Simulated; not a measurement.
Theory: DFT PBE, scalar-relativistic, plane waves, PAW. All cells share a 420 eV cutoff and Γ-centred k meshes spaced at most about 0.3 Å⁻¹ (about 0.25 or finer for metals, 2π included). Spin is collinear in cells that carry moments; the others ran without spin or lost their moments.

Each guess is relaxed in cell and atoms at zero pressure, on a coarse mesh first where it starts far from rest and then on a converged one. The steps can't lower the symmetry of the start, but it can rise. Energies are static (0 K, no zero-point motion).

Two unrelaxed guesses for WCl2F2:

Guess 1.

```
W Cl F
1.0
    -1.85777    1.85777    5.96231
     1.85777   -1.85777    5.96231
     1.85777    1.85777   -5.96231
W Cl F
1 2 2
Direct
  0.00000 0.00000 0.00000
  0.13816 0.13816 0.00000
  0.86184 0.86184 0.00000
  0.34759 0.34759 0.00000
  0.65241 0.65241 0.00000
```

Guess 2.

```
W Cl F
1.0
    -2.18372    2.18372    4.96901
     2.18372   -2.18372    4.96901
     2.18372    2.18372   -4.96901
W Cl F
1 2 2
Direct
  0.00000 0.00000 0.00000
  0.35400 0.35400 0.00000
  0.64600 0.64600 0.00000
  0.75000 0.25000 0.50000
  0.25000 0.75000 0.50000
```

**Question.** Which guess leads to the lower structure, and by how much?

**Answer.** Guess 1 ends lower, by 0.56 eV/atom. Guess 1: I4/mmm at 16.5 Å³/atom → I4/mmm at 18.2 Å³/atom; Guess 2: I4/mmm at 19.0 Å³/atom → I4/mmm at 14.2 Å³/atom. Counting Cl or F atoms around W (for each partner element, those within 1.25 times its shortest distance or 1.15 times the sum of covalent radii, where it is the nearest in units of that sum or under 1.3; a plus sign parts groups by distance over the sum of covalent radii), the end of guess 1 has W 2+8 and the end of guess 2 has W 8. End of guess 1. Conventional cell: a = 3.325 Å, c = 16.488 Å. W has 2 Cl at 2.28 Å and 8 F at 2.58 Å; Cl has 1 W at 2.28 Å and 4 F at 2.65 Å; around F lie 1 F at 2.10 Å, 4 W at 2.58 Å and 4 Cl at 2.65 Å. End of guess 2. Conventional cell: a = 3.046 Å, c = 15.269 Å. W has 8 Cl at 2.61 Å and 4 W at 3.05 Å; Cl has 4 W at 2.61 Å, 4 F at 2.79 Å and 5 Cl at 2.96–3.05 Å; F has 4 F at 2.15 Å and 4 Cl at 2.79 Å (long against covalent radii, as for large ions).

Ends held by symmetry can be saddle points. Neither end is the lowest form computed: that has space group I4/mmm (No. 139) and lies 134 meV/atom below the better end. Weakly bound directions are ill-defined at this level, which has no dispersion term (I4/mmm at 18.2 Å³/atom, I4/mmm at 14.2 Å³/atom), and this can change margins and order among such cells. Spin–orbit coupling, which can matter for W, is left out. A magnetic state wasn't ruled out in cells without spin, among them I4/mmm at 18.2 Å³/atom. The magnetic state reached may not be the lowest. Some structure types and database cells were kept out of the candidates from the start, so a known form may be missing.
